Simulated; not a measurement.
System: TaF$_{5}$ (parent space group No. 63, strained and rattled), 12 atoms in the cell.

These are results of a development build, PBE, plane waves, PAW datasets (generated hard set), not measurements.

Cutoff 700 eV; k-mesh 4×2×1 Γ-centred; Fermi–Dirac smearing of 0.15 eV; no spin polarisation; no spin–orbit coupling.

```xyz
12
Lattice="-3.6039 0.0368 0.0011 1.8581 -5.4849 -0.0103 -0.0026 0.0147 8.5451" Properties=species:S:1:pos:R:3:forces:R:3 pbc="T T T" pressure_GPa=3.71
Ta   -2.0321   -1.8541    2.5788    0.0990    0.6557    1.7359
Ta   -2.1744   -1.8184    6.9597   -0.0450   -1.8602   -1.5742
F    -2.1793   -2.0299    0.3643    0.5072   -0.5855    0.5587
F    -2.0516   -1.6822    4.6718   -1.3392    0.4078   -0.9906
F    -0.3874   -1.1192    3.3615    1.0439    0.5847   -0.3580
F    -0.3305   -2.6661    1.8017   -0.1457    0.1804   -0.4359
F    -2.1027   -3.5325    6.1364   -0.0698    0.0751    0.3060
F    -2.1539   -0.0810    7.5402   -0.1197    1.6086    0.0170
F    -2.2103   -0.0806    1.8827    0.0335   -0.7419    0.2260
F    -2.0939   -3.6254    3.1376   -0.4121   -0.4437   -0.0805
F    -0.4270   -1.0854    6.1597    1.0436    0.6600   -0.3012
F    -0.3086   -2.7162    7.5436   -0.5959   -0.5410    0.8968
```

Forces are in eV/Å.

* Largest force: 2.437 eV/Å on Ta2
* Smearing term TS: 0.0 meV/atom
* Valence electrons: 124
* Irreducible k-points: 6

The stress includes the program's correction for the finite plane-wave basis.

The k-mesh is coarse, so these values belong to this mesh and can lie far from the converged ones.
